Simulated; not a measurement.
**Cu started on a Si site in chalcopyrite CdSiP2, 64 atoms, charge +1**

All numbers come from an electronic-structure code (PAW, plane waves, no spin–orbit coupling) at the single k point (¼, ¼, ¼) without its symmetry partners. The atoms were relaxed with PBEsol in a fixed cell; other functionals are single points on those atoms unless said otherwise. The valence top and gap of the host come from its small cell on a dense mesh, with the band extrema sought between the mesh points, lined up by the mean potential, PBEsol gap 1.24 eV, r²SCAN gap 1.59 eV. The charge correction uses an assumed dielectric constant of 10.

Cell: a = 11.289 Å, b = 11.289 Å, c = 10.501 Å, α = 90.00°, β = 90.00°, γ = 90.00°.

Nearest atoms after relaxation, from the placed atom (for vacancies from the middle of the vacant sites): P at 2.19 Å, P at 2.21 Å, P at 2.25 Å, P at 2.29 Å.

Chemical potentials μ are those of reference phases of the elements at zero temperature by the same functional (the usual solids, diamond for C, grey Sn, and the molecules H2, N2, O2, F2, Cl2, Br2 and S8).

| functional | E(defect) − E(host) − Σ nμ + q·E_VBM (eV) | monopole (eV) | alignment (eV) | formation energy at E_F = VBM (eV) | moment (μB) | wall time, shared host |
| --- | --- | --- | --- | --- | --- | --- |
| PBEsol | 2.34 | 0.19 | -0.04 | 2.49 | 0.0 | 16 s on NVIDIA H100 (relaxation) |
| r²SCAN | 2.53 | 0.19 | -0.04 | 2.68 | 0.0 | 13 s on NVIDIA H100 |

r²SCAN one-electron levels near the gap (the ten most localised at most), from the host's valence top, not corrected for the charge's images:

```tsv
level (eV)	spin	filling	atoms sharing it	element of the atom with most weight
-0.27	up	1.00	44.3	spread
-0.27	down	1.00	44.3	spread
-0.15	up	1.00	31.7	spread
-0.15	down	1.00	31.7	spread
-0.10	up	1.00	20.0	spread
-0.10	down	1.00	20.0	spread
0.20	up	0.00	16.1	P
0.20	down	0.00	16.1	P
0.24	up	0.00	18.2	P
0.24	down	0.00	18.2	P
```

The charge may sit partly in a band of the host, at the cell's one k point and not at the band edge; then the formation energy is too high and the charge correction doesn't apply as it stands.

All elements are taken at their own reference at once; growth conditions shift these energies, within the limits that competing phases set.

One k point and a cell of this size can leave errors of several tenths of an eV in such numbers.
